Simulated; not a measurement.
Zn, simple cubic: geometry optimisation

These are results of DFT, r2SCAN, plane waves (500 eV) with PAW, scalar-relativistic, not measurements. The PAW files were generated under PBE, with cores re-solved for the functional.

k-point mesh 12×12×12, Fermi-Dirac smearing 0.1 eV, no spin polarisation. Cell and atoms relax.

Starting structure:

```yaml
crystal:
  lattice:
    - [2.54208, 0.00000, 0.00000]
    - [0.00000, 2.54208, 0.00000]
    - [0.00000, 0.00000, 2.54208]
  atoms:
    - { symbol: Zn, position: [0.00000, 0.00000, 0.00000] }
```

Task: What cell does the relaxation end in?

Result: Pm-3m with a = 2.581 Å; 17.20 Å³ per atom against 16.43 at the start (4.7 %).

Task: How much energy does the relaxation gain?

Result: 7.1 meV per atom.

Path of the relaxation (the plane waves are chosen anew near the end, which can shift the energy a little):

```json
{"step": "0", "E − E(final) (meV/atom)": "7.11", "V (Å³/atom)": "16.427", "P (GPa)": "3.08", "max force (eV/Å)": "0.000"}
{"step": "1", "E − E(final) (meV/atom)": "1.58", "V (Å³/atom)": "16.842", "P (GPa)": "1.32", "max force (eV/Å)": "0.000"}
{"step": "2", "E − E(final) (meV/atom)": "0.24", "V (Å³/atom)": "17.167", "P (GPa)": "0.11", "max force (eV/Å)": "0.000"}
{"step": "3", "E − E(final) (meV/atom)": "0.24", "V (Å³/atom)": "17.197", "P (GPa)": "0.01", "max force (eV/Å)": "0.000"}
{"step": "4", "E − E(final) (meV/atom)": "0.00", "V (Å³/atom)": "17.197", "P (GPa)": "0.02", "max force (eV/Å)": "0.000"}
```

Time and hardware: the r2SCAN relaxation behind this took 17 s on one thread of Intel Xeon Platinum 8259CL (Skylake/Cascade Lake). The command was `dft run input.yaml --threads 1 --pin off --max-ram 3584MiB --backend cpu --events-out ev --progress --plain --runs-dir out`. The host was shared, so the time is rough. The program was a development build.
